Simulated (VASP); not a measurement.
# BaZrO3 (Pm-3m) in VASP: settings compared, part 3 of 3

VASP 6.6.1. The steps go on from the part before.

### Step 6. Relaxation of cell and atoms, r2SCAN

Input file INCAR:

```
SYSTEM = BaZrO3
PREC     = Accurate       ! precision mode
ENCUT    = 600            ! plane-wave cutoff, eV
EDIFF    = 1E-6           ! SCF threshold, eV
ISMEAR   = 0              ! smearing method
SIGMA    = 0.03           ! smearing width, eV
LREAL    = .FALSE.        ! projectors in reciprocal space
LASPH    = .TRUE.         ! aspherical terms in the spheres
NELM     = 80             ! most SCF steps
ALGO     = Normal         ! electronic algorithm
ISIF     = 3              ! what is computed and relaxed
LWAVE    = .FALSE.        ! write WAVECAR
LCHARG   = .FALSE.        ! write CHGCAR
METAGGA  = R2SCAN         ! meta-GGA
LMIXTAU  = .TRUE.       
IBRION   = 2              ! ionic algorithm
NSW      = 90             ! ionic steps
EDIFFG   = -0.01          ! ionic threshold
```

Input file KPOINTS:

```
Automatic mesh
0
G
  6 6 6
  0 0 0
```

Input file POSCAR:

```
BaZrO3
1.0
    4.1913400000      0.0000000000      0.0000000000
    0.0000000000      4.1913400000      0.0000000000
    0.0000000000      0.0000000000      4.1913400000
Ba Zr O
1 1 3
Direct
    0.5000000000      0.5000000000      0.5000000000
    0.0000000000      0.0000000000      0.0000000000
    0.5000000000      0.0000000000      0.0000000000
    0.0000000000      0.5000000000      0.0000000000
    0.0000000000      0.0000000000      0.5000000000
```

Potentials or basis: VASP PAW PBE potentials, release 64 (Ba_sv, Zr_sv, O).

Run with:

```
$ cat potpaw_PBE.64/Ba_sv/POTCAR potpaw_PBE.64/Zr_sv/POTCAR potpaw_PBE.64/O/POTCAR > POTCAR
$ mpirun -np 1 vasp_std > vasp.out
```

OUTCAR:

```text
SYSTEM = BaZrO3
   PREC = Accurate
   ENCUT = 600
   EDIFF = 1E-6
   ISMEAR = 0
   LREAL = .FALSE.
   LASPH = .TRUE.
   NELM = 80
   ISIF = 3
   METAGGA = R2SCAN
   IBRION = 2
   NSW = 90
   EDIFFG = -0.01

 ion  position               nearest neighbor table
   1  0.500  0.500  0.500-   3 2.96   4 2.96   5 2.96   3 2.96   4 2.96   3 2.96   5 2.96   3 2.96
                             4 2.96   5 2.96   4 2.96   5 2.96   2 3.63   2 3.63   2 3.63   2 3.63
   2  0.000  0.000  0.000-   3 2.10   4 2.10   5 2.10   5 2.10   4 2.10   3 2.10   1 3.63   1 3.63
                             1 3.63   1 3.63   1 3.63   1 3.63   1 3.63   1 3.63
   3  0.500  0.000  0.000-   2 2.10   2 2.10   1 2.96   1 2.96   1 2.96   1 2.96
   4  0.000  0.500  0.000-   2 2.10   2 2.10   1 2.96   1 2.96   1 2.96   1 2.96
   5  0.000  0.000  0.500-   2 2.10   2 2.10   1 2.96   1 2.96   1 2.96   1 2.96

  LATTYP: Found a simple cubic cell.
 ALAT       =     4.1913400000

  Lattice vectors:

 A1 = (   4.1913400000,   0.0000000000,   0.0000000000)
 A2 = (   0.0000000000,   4.1913400000,   0.0000000000)
 A3 = (   0.0000000000,   0.0000000000,   4.1913400000)

Analysis of symmetry for initial positions (statically):
=====================================================================
 Subroutine PRICEL returns:
 Original cell was already a primitive cell.

 Routine SETGRP: Setting up the symmetry group for a
 simple cubic supercell.

 Subroutine GETGRP returns: Found 48 space group operations
 (whereof 48 operations were pure point group operations)
 out of a pool of 48 trial point group operations.

The static configuration has the point symmetry O_h .

Analysis of symmetry for dynamics (positions and initial velocities):
=====================================================================
 Subroutine PRICEL returns:
 Original cell was already a primitive cell.

 Routine SETGRP: Setting up the symmetry group for a
 simple cubic supercell.

 Subroutine GETGRP returns: Found 48 space group operations
 (whereof 48 operations were pure point group operations)
 out of a pool of 48 trial point group operations.

[... 114 lines left out ...]
   EMIN   =  10.00;   EMAX   =-10.00  energy-range for DOS
   EFERMI =   0.00;   METHOD = LEGACY
   ISMEAR =     0;   SIGMA  =   0.03  broadening in eV -4-tet -1-fermi 0-gaus
   EFERMI_NEDOS =   21; number of points for ismear=-14 and -15
   IALGO  =     38    algorithm
   IMIX   =      4    mixing-type and parameters
     AMIX     =   0.40;   BMIX     =  1.00
     AMIX_MAG =   1.60;   BMIX_MAG =  1.00
  volume/ion in A,a.u.               =      14.73        99.38
  Fermi-wavevector in a.u.,A,eV,Ry     =   1.335802  2.524299 24.277770  1.784366
  Thomas-Fermi vector in A             =   2.464478
   LORBIT       =      0    0 simple, 1 ext, 2 COOP (PROOUT), +10 PAW based schemes
   METAGGA = R2SCAN    functional components
   LHFCALC =     F    Hartree Fock is set to
   AEXX    =    0.0000 exact exchange contribution
   IVDW    =     0    specifies the selected vdW correction
   LEPSILON=     F    determine dielectric tensor
   LRPA    =     F    only Hartree local field effects (RPA)
 conjugate gradient relaxation of ions
 non-spin polarized calculation
 Gauss-broadening in eV      SIGMA  =   0.03
  energy-cutoff  :      600.00
  volume of cell :       73.63
 maximum number of plane-waves:      2517
 NGX is ok and might be reduce to    36
   NGX = 17   NGY = 17   NGZ = 17

--------------------------------------- Ionic step        1  -------------------------------------------

 number of electron      40.0000010 magnetization

 Free energy of the ion-electron system (eV)
  ---------------------------------------------------
  ext. energy  EPLUGINS =         0.00000000
  ---------------------------------------------------
  free energy    TOTEN  =       -85.10405614 eV

  energy without entropy =      -85.10405614  energy(sigma->0) =      -85.10405614

------------------------ aborting loop because EDIFF is reached ----------------------------------------

  FORCE on cell =-STRESS in cart. coord.  units (eV):
  Direction    XX          YY          ZZ          XY          YZ          ZX
  --------------------------------------------------------------------------------------
  -------------------------------------------------------------------------------------
  Total        1.2725393      1.2725393      1.2725393     -0.0000000     -0.0000000      0.0000000
  in kB       27.6900102     27.6900102     27.6900102     -0.0000000     -0.0000000      0.0000000
  external PRESSURE =      27.6900102 kB  Pullay stress =       0.0000000 kB
[... 65 lines left out ...]
--------------------------------------- Ionic step        3  -------------------------------------------

 number of electron      40.0000018 magnetization

 Free energy of the ion-electron system (eV)
  ---------------------------------------------------
  ext. energy  EPLUGINS =         0.00000000
  ---------------------------------------------------
  free energy    TOTEN  =       -85.11287716 eV

  energy without entropy =      -85.11287716  energy(sigma->0) =      -85.11287716

 E-fermi :   3.6731     XC(G=0): -11.3082

 val. band max:        3.3782811096   @ k =   0.5000   0.5000   0.5000
 cond. band min:       7.0443860860   @ k =   0.0000   0.0000   0.0000
 fundamental gap:      3.6661049764
 Fermi energy:         3.6731487283

 k-point     1 :       0.0000    0.0000    0.0000
  band No.  band energies     occupation
      1     -45.2312      2.00000
      2     -22.6673      2.00000
      3     -22.6539      2.00000
      4     -22.6539      2.00000
      5     -22.6539      2.00000
      6     -13.9385      2.00000
[... 561 lines left out ...]
  FREE ENERGIE OF THE ION-ELECTRON SYSTEM (eV)
  ---------------------------------------------------
  free  energy   TOTEN  =       -85.1128771626 eV

  energy  without entropy=      -85.1128771626  energy(sigma->0) =      -85.11287716

 reached required accuracy - stopping structural energy minimisation
```

OSZICAR:

```text
N       E                     dE             d eps       ncg     rms          rms(c)
DAV:   1     0.310266512477E+03    0.31027E+03   -0.24852E+04   960   0.188E+03
[... 39 lines left out ...]
DAV:   4    -0.851117919372E+02    0.11159E-02   -0.97307E-03  1360   0.788E-01    0.245E-01
DAV:   5    -0.851087598367E+02    0.30321E-02   -0.11921E-02  1152   0.996E-01    0.123E-01
DAV:   6    -0.851117785659E+02   -0.30187E-02   -0.15987E-03   976   0.430E-01    0.752E-02
DAV:   7    -0.851127211207E+02   -0.94255E-03   -0.12546E-03  1008   0.378E-01    0.133E-02
DAV:   8    -0.851128230719E+02   -0.10195E-03   -0.32105E-04  1440   0.181E-01    0.111E-02
DAV:   9    -0.851128772784E+02   -0.54206E-04   -0.28546E-05  1128   0.564E-02    0.112E-02
DAV:  10    -0.851128771626E+02    0.11578E-06   -0.86005E-07   856   0.565E-03
   3 F= -.85112877E+02 E0= -.85112877E+02  d E =-.882102E-02
```

CONTCAR:

```text
BaZrO3
   1.00000000000000
     4.2124089822581006   -0.0000000000000000    0.0000000000000000
    -0.0000000000000000    4.2124089822581006    0.0000000000000000
     0.0000000000000000   -0.0000000000000000    4.2124089822581006
  Ba              Zr              O
     1     1     3
Direct
     0.5000000000000000    0.5000000000000000    0.5000000000000000
     0.0000000000000000    0.0000000000000000    0.0000000000000000
     0.5000000000000000    0.0000000000000000    0.0000000000000000
     0.0000000000000000    0.5000000000000000    0.0000000000000000
     0.0000000000000000    0.0000000000000000    0.5000000000000000

  0.00000000E+00  0.00000000E+00  0.00000000E+00
  0.00000000E+00  0.00000000E+00  0.00000000E+00
  0.00000000E+00  0.00000000E+00  0.00000000E+00
  0.00000000E+00  0.00000000E+00  0.00000000E+00
  0.00000000E+00  0.00000000E+00  0.00000000E+00
```

Wall time 5.1 min (1 thread of AMD EPYC 9R45 (Zen 5), shared host); peak memory 0.23 GiB.

What came out:

```yaml
Free_energy: -85.1129 eV
Relaxed_volume: 14.95 Å³/atom
Relaxed_cell: a = 4.212 Å, b = 4.212 Å, c = 4.212 Å, α = 90.00°, β = 90.00°, γ = 90.00°
Space_group_after_relaxing_to_0.05_Å: Pm-3m (No. 221)
Energy_gained_by_relaxing: 1.8 meV/atom
Ionic_steps: 3
Pressure_after_relaxing: -0.1 GPa
Band_gap_on_the_k_mesh: 3.67 eV, indirect (least direct gap 3.93 eV)
```

Step by step:
| step | energy change (eV) | largest force (eV/Å) | pressure (GPa) | volume (Å³) |
| --- | --- | --- | --- | --- |
| 1 | 0.0000 | 0.0000 | 2.77 | 73.63 |
| 2 | 0.0083 | 0.0000 | -3.32 | 76.38 |
| 3 | -0.0088 | 0.0000 | -0.07 | 74.75 |

Final structure:
```cif
data_structure
_symmetry_space_group_name_H-M 'P 1'
_symmetry_Int_Tables_number 1
_cell_length_a 4.2124
_cell_length_b 4.2124
_cell_length_c 4.2124
_cell_angle_alpha 90.000
_cell_angle_beta 90.000
_cell_angle_gamma 90.000
_cell_volume 74.75
loop_
_atom_site_label
_atom_site_type_symbol
_atom_site_fract_x
_atom_site_fract_y
_atom_site_fract_z
_atom_site_occupancy
Ba1 Ba 0.50000 0.50000 0.50000 1
Zr1 Zr 0.00000 0.00000 0.00000 1
O1 O 0.50000 0.00000 0.00000 1
O2 O 0.00000 0.50000 0.00000 1
O3 O 0.00000 0.00000 0.50000 1
```

Caveat: the PAW data sets were made with another functional, which shifts forces and pressure a little; spin-orbit coupling is left out, which moves the levels of the heavy elements. r2SCAN opens gaps a little over a GGA but as a rule still falls short of measured ones.

### Step 7. Relaxation of cell and atoms, r2SCAN

This run uses another cell than the first one, of 14.95 Å³/atom, 1.015 times its volume.

Edit INCAR of step 6 so:

```diff
@@ -3,3 +3,3 @@
 ENCUT    = 600            ! plane-wave cutoff, eV
-EDIFF    = 1E-6           ! SCF threshold, eV
+EDIFF    = 1E-7           ! SCF threshold, eV
 ISMEAR   = 0              ! smearing method
@@ -17,2 +17,2 @@
 NSW      = 90             ! ionic steps
-EDIFFG   = -0.01          ! ionic threshold
+EDIFFG   = -0.005         ! ionic threshold
```

KPOINTS is that of step 6.

Input file POSCAR:

```
BaZrO3                                  
1.0
    4.2124089823     -0.0000000000      0.0000000000
   -0.0000000000      4.2124089823      0.0000000000
    0.0000000000     -0.0000000000      4.2124089823
  Ba              Zr              O             
     1     1     3
Direct
     0.5000000000000000    0.5000000000000000    0.5000000000000000
     0.0000000000000000    0.0000000000000000    0.0000000000000000
     0.5000000000000000    0.0000000000000000    0.0000000000000000
     0.0000000000000000    0.5000000000000000    0.0000000000000000
     0.0000000000000000    0.0000000000000000    0.5000000000000000
```

Run with:

```
$ cat potpaw_PBE.64/Ba_sv/POTCAR potpaw_PBE.64/Zr_sv/POTCAR potpaw_PBE.64/O/POTCAR > POTCAR
$ mpirun -np 1 vasp_std > vasp.out
```

Wall time 3.4 min (1 thread of AMD EPYC 9R45 (Zen 5), shared host); peak memory 0.22 GiB.

The run converged. Its results:

| Item | Value |
| --- | --- |
| Free energy | -85.1151 eV |
| Pressure after relaxing | 0.0 GPa |
| Band gap on the k mesh | 3.67 eV, indirect (least direct gap 3.93 eV) |

Final structure:
```
Ba Zr O
1.0
     4.21241    0.00000    0.00000
     0.00000    4.21241    0.00000
     0.00000    0.00000    4.21241
Ba Zr O
1 1 3
Cartesian
  2.1062 2.1062 2.1062
  0.0000 0.0000 0.0000
  2.1062 0.0000 0.0000
  0.0000 2.1062 0.0000
  0.0000 0.0000 2.1062
```

Levels at points of the mesh, in eV from the valence-band top:
| k point | band 18 | band 19 | band 20 | band 21 | band 22 | band 23 |
| --- | --- | --- | --- | --- | --- | --- |
| (0.00, 0.00, 0.00) | -0.26 | -0.26 | -0.26 | 3.67 | 3.67 | 3.67 |
| (0.50, 0.00, 0.00) | -1.65 | -0.50 | -0.50 | 4.09 | 6.12 | 6.12 |
| (0.50, 0.50, 0.00) | -0.94 | -0.86 | -0.07 | 6.09 | 6.09 | 6.90 |
| (0.50, 0.50, 0.50) | 0.00 | 0.00 | 0.00 | 6.56 | 6.56 | 6.56 |

Caveat: the relaxation stopped at its first step, so nothing moved; the PAW data sets were made with another functional, which shifts forces and pressure a little; spin-orbit coupling is left out, which moves the levels of the heavy elements.

### Step 8. Overview

| level | potentials or basis | gap on the mesh (eV) | pressure (GPa) |
| --- | --- | --- | --- |
| LDA | VASP PAW LDA potentials, release 64 (Ba_sv, Zr_sv, O) | 3.12 | 0.0 |
| PBE | VASP PAW PBE potentials, release 64 (Ba_sv, Zr_sv, O) | 3.12 | 0.0 |
| r2SCAN | VASP PAW PBE potentials, release 64 (Ba_sv, Zr_sv, O) | 3.67 | 0.0 |

Alike in all rows: task relaxation of cell and atoms; no spin polarisation; cell relaxed; k mesh 6 × 6 × 6; cutoff (eV) 600; smearing gaussian 0.03 eV.

Caveats: spin-orbit coupling is left out, which moves the levels of the heavy elements; the relaxation stopped at its first step, so nothing moved (some runs); the PAW data sets were made with another functional, which shifts forces and pressure a little (some runs).

Total energies depend on the potentials used, so only differences within one code and one set of settings carry meaning.
